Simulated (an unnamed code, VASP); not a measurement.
**ZnO in VASP and in the unnamed code**

```
CELL_PARAMETERS angstrom
3.27074 0.00000 0.00000
-1.63537 2.83254 0.00000
0.00000 0.00000 28.00000
ATOMIC_POSITIONS crystal
Zn 0.33333 0.66667 0.50000
O 0.66667 0.33333 0.50000
```

The cell was built by a generator and needn't be a form met in nature.

Alike in both runs: functional PBE; dispersion D3(BJ); k mesh 9 × 9 × 1; occupations gaussian, width 0.1 eV; no spin polarisation.

The unnamed code relaxed the structure, and its values are those at the end. VASP's run is a single point on that final structure, the one shown.

```csv
,VASP,unnamed code
version,VASP 6.6.1,unnamed code
potentials or method,"VASP PAW PBE potentials, release 64 (Zn, O)","scalar-relativistic, plane waves, PAW"
plane-wave cutoff (eV),520,420
valence electrons in the cell,18,18
```

```csv
,VASP,unnamed code,unnamed code less VASP
gap on the k mesh at the Fermi level (eV),1.66,1.66,-0.002
least direct gap on the mesh (eV),1.66,1.66,-0.002
```

With one functional, cell and mesh, what is left measures potentials, basis and numerics.
